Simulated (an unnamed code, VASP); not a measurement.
**One calculation of HfB4, two programs**

```
Hf B
1.0
     3.99490    0.00000    0.00000
    -1.99745    3.45968    0.00000
     0.00000    0.00000    6.24914
Hf B
1 4
Direct
  0.00000 0.00000 0.00000
  0.00000 0.00000 0.36898
  0.00000 0.00000 0.63102
  0.33333 0.66667 0.00000
  0.66667 0.33333 0.00000
```

Alike in both runs: task relaxation of cell and atoms; functional PBE; k mesh 12 × 12 × 6; occupations gaussian, width 0.1 eV; no spin polarisation.

```csv
,VASP,unnamed code
version,VASP 6.6.1,unnamed code
potentials or method,"VASP PAW PBE potentials, release 64 (Hf_pv, B)","scalar-relativistic, plane waves, PAW"
plane-wave cutoff (eV),600,420
valence electrons in the cell,22,38
```

|  | VASP | unnamed code | unnamed code less VASP |
| --- | --- | --- | --- |
| gap on the k mesh at the Fermi level, each at its own relaxed structure (eV) | none | none | - |
| relaxed volume (Å³/atom) | 17.44 | 17.33 | -0.108 |
| relaxed cell length with the largest relative difference (Å) | 3.997 | 3.988 | -0.0086 |
| energy change over the relaxation (meV/atom) | -1 | -1 | +0.4 |

A gap of «none» marks a metal or a gap that the smearing closes. The two sets of potentials don't hold the same shells in valence.

Spin-orbit coupling is left out, which matters for the levels of Hf.

Run times:

|  | VASP | unnamed code |
| --- | --- | --- |
| wall time | not given | 35 s |
| run on | 1 core | 1 thread |
| processor | Intel Xeon Platinum 8259CL (Skylake/Cascade Lake) | Intel Xeon Platinum 8488C (Sapphire Rapids) |
| launch command | `mpirun -np 1 vasp_std > vasp.out` | `dft run input.yaml --threads 1 --pin off --max-ram 2048MiB --backend cpu --events-out ev --progress --plain --runs-dir out` |

Each run was timed once on a shared host, so it is rough. The unnamed code's time covers its whole relaxation, of 5 steps. The unnamed code was a development build. These times show the scale of the cost.
